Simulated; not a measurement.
Charge transition levels of O started on a N site in β-Si3N4 (first site at 0.700, 0.670, 0.417 in fractions of the cell)

Supercell of 42 atoms (a = 7.625 Å, b = 7.625 Å, c = 8.731 Å, α = 90.00°, β = 90.00°, γ = 120.00°), the single k point (¼, ¼, ¼) without its symmetry partners, the program with PAW and plane waves, without spin–orbit coupling. Each charge state was relaxed with PBEsol; other functionals are single points on PBEsol atoms; where several starts ran, each row takes the lowest. The valence top and gap of the host come from its small cell on a dense mesh, with the band extrema sought between the mesh points, lined up by the mean potential. Energies hold the monopole and alignment terms (assumed dielectric constant 8) and put the Fermi level at the host's valence top.

PBEsol (host gap 4.19 eV):

```
charge  energy less that of q = +1 (eV)  moment (μB)  nearest atoms to the placed atom or the middle of the vacant sites (Å)
    +1                            0.000  0 (no spin)                                       Si 1.80, Si 1.80, Si 1.83, N 2.77
     0                            3.444          1.0                                       Si 1.64, Si 1.65, Si 2.35, N 2.57
    −1                            6.051  0 (no spin)                                        Si 1.62, Si 1.65, N 2.32, N 2.43
```

(1) Where do the PBEsol transition levels lie? A level (q/q′) is [E(q′) − E(q)]/(q − q′).

HSE06 (host gap 5.76 eV):

```tsv
charge	energy less that of q = +1 (eV)	moment (μB)	nearest atoms to the placed atom or the middle of the vacant sites (Å)
+1	0.000	0 (no spin)	Si 1.80, Si 1.80, Si 1.83, N 2.77
0	4.363	1.0	Si 1.64, Si 1.65, Si 2.35, N 2.57
−1	8.020	0 (no spin)	Si 1.62, Si 1.65, N 2.32, N 2.43
```

(2) Where do the HSE06 transition levels lie? A level (q/q′) is [E(q′) − E(q)]/(q − q′).

(3) By HSE06 the formation energies against the elements at the valence top are -3.34 eV (q = +1), 1.02 eV (q = 0), 4.67 eV (q = −1). Which of these states is stable with the Fermi level 4.32 eV above the valence top?

Each state relaxed from few starts and may have missed a lower structure; the structure can change with the charge, also beyond the atoms listed.

## Answers

(1) Among the charges computed, from the valence top: (+1/−1) at 3.03 eV. The state 0 is never the lowest among those computed.

(2) Among the charges computed, from the valence top: (+1/−1) at 4.01 eV. The state 0 is never the lowest among those computed.

(3) E(q) + q·E_F gives 0.98 eV (q = +1), 1.02 eV (q = 0), 0.35 eV (q = −1), so q = −1 (charges beyond the list could lie lower).

Oxygen on the nitrogen site behaves as a negative-U centre with both functionals: the neutral state is unstable against disproportionation into the positive and negative ones, and the (+1/−1) level lies in the upper part of the gap. Oxygen brings one electron more than nitrogen. Once that electron is removed, oxygen can bind three silicon neighbours, though with stretched bonds. In the neutral state one Si–O contact opens to 2.35 Å while the other two shorten to ordinary siloxane lengths, which suggests that the extra electron settles on the silicon left behind. A second electron probably turns this dangling bond into a lone pair, and the accompanying relaxation outweighs the cost of pairing. Among these states, oxygen is therefore a deep, amphoteric centre that can trap electrons, rather than a simple shallow donor. The negative formation energy of the positive state at the valence top doesn't establish a high oxygen solubility, since elemental references leave out competition from silicon oxide and oxynitride.

Wall times, where recorded: PBEsol single point (5 runs, 2 to 42 atoms), 2.1 to 6.9 s each on 7 to 8 threads, plus one NVIDIA GB300 GPU for 2 of the runs; PBEsol relaxation (3 runs, 42 atoms), 6.2 to 41 s each on 2 to 8 threads, plus one NVIDIA GB200 or H100 GPU for 2 of the runs; HSE06 single point (7 runs, 2 to 42 atoms), 3.9 to 70 s each on 2 to 8 threads, plus one NVIDIA GB200 or GB300 or H100 GPU for 3 of the runs. They ran on 2 to 8 threads of AMD EPYC 7R13 or Arm Neoverse V2 (where recorded), plus one NVIDIA GB200 or GB300 or H100 GPU for 7 of the runs. Launch command of the longest: `dft run in.yaml --threads 2 --pin off --max-ram 30400MiB --runs-dir r --events-out ev --progress --plain --backend cuda --devices 0, --max-vram 18GiB`. This isn't a like-for-like benchmark. Some machines were shared, and the program was a development build.
